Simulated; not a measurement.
**In$_{2}$PtS$_{4}$, a known structure type with other elements, at an estimated volume**

```
S Pt In
1.0
     3.87341    0.00000    0.00000
    -1.93670    3.35447    0.00000
    -1.93670    1.11816   12.42843
S Pt In
4 1 2
Direct
  0.45900 0.54100 0.37700
  0.29400 0.70600 0.88200
  0.87200 0.12800 0.61600
  0.04000 0.96000 0.12000
  0.39600 0.60400 0.18800
  0.16600 0.83400 0.49800
  0.93700 0.06300 0.81100
```

Single point with PBE, no spin polarisation. Cutoff 420 eV, PAW datasets, 8×8×8 Γ-centred k mesh, fermi-dirac filling (width 0.1 eV).

Q: What does the stress say?

A: The pressure is 2.3 GPa (compression positive), so with the atoms held at these fractions the cell would first expand; the forces are large, so a full relaxation may end otherwise. The principal stresses 1.7, 1.7, 3.3 GPa differ, so its shape would change too.

Q: Is it stable against the elements?

A: -0.29 eV an atom against the elements' usual phases (free molecules for gases, crystals otherwise, with no correction for O₂ or N₂), so it is bound against them; other compounds may still compete. Relaxing would lower it.

Q: What happens at the Fermi level?

A: It is a metal, with about 2.8 states/eV a cell as the mean within 0.25 eV of the Fermi level, mostly S p (47 %) and Pt d (42 %).

Q: Which atom feels the largest force, and which way?

A: The largest is on S2: 1.29 eV/Å, components (0.00, 0.00, 1.29). It makes 112° with the line to a nearest neighbour, In7 at 2.40 Å.

Q: Describe some of the short contacts.

A: S–Pt at 2.35 Å: least valence density 0.67 e/Å³ and ELF 0.41 there. S–In at 2.40 Å: least valence density 0.53 e/Å³ and ELF 0.32 there. Both are smooth PAW fields, read partly inside the augmentation spheres.

Origin: a known structure type with other elements, at an estimated volume, so it need not be a known compound. Caveats: many states at the Fermi level without spin polarisation, so a magnetic state may lie lower.

Run time: the run behind this (7 atoms in its input) needed 1.8 min of wall time on one thread (processor not recorded). The program was a development build.
